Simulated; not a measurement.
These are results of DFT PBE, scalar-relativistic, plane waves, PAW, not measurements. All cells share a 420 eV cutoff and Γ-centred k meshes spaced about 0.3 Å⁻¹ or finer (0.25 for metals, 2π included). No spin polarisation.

A search over trial structures of GaBiO2 gave this relaxed cell.

```cif
data_structure
_symmetry_space_group_name_H-M 'P 1'
_symmetry_Int_Tables_number 1
_cell_length_a 7.0565
_cell_length_b 7.0565
_cell_length_c 7.0565
_cell_angle_alpha 26.107
_cell_angle_beta 26.107
_cell_angle_gamma 26.107
_cell_volume 59.94
loop_
_atom_site_label
_atom_site_type_symbol
_atom_site_fract_x
_atom_site_fract_y
_atom_site_fract_z
_atom_site_occupancy
Ga1 Ga 0.00000 0.00000 0.00000 1
Bi1 Bi 0.50000 0.50000 0.50000 1
O1 O 0.38166 0.38166 0.38166 1
O2 O 0.61834 0.61834 0.61834 1
```

Problem. Is it a true minimum?

Solution. As far as tested, yes. The phonons at Γ show no imaginary mode. (Phonon run: 14×14×6 k mesh, Gaussian smearing of 0.10 eV.) After random moves of the atoms it relaxes back. Other q points weren't tested. The optical modes at Γ run from 56 to 527 cm⁻¹. The cell is of the delafossite type. Ga is surrounded by 6 O at 2.09 Å; Bi is surrounded by 2 O at 2.42 Å; around O lie 3 Ga at 2.09 Å, 1 Bi at 2.42 Å and 3 O at 2.70 Å.

These runs have no spin–orbit coupling, which can matter for Bi. Phonons of metals hang on the k mesh and the smearing.

Wall-clock times, where recorded: PBE phonon run, 2.6 min on 3 threads; PBE cell relaxation (4 atoms), 4.8 min on one thread. They ran on AMD EPYC 7R43 (Zen 3). Launch command of the longer: `dft run input.yaml --threads 1 --pin off --max-ram 2560MiB --backend cpu --events-out ev --progress --plain --runs-dir out`. This isn't a like-for-like benchmark. The hosts were shared with other jobs. The program was a development build.
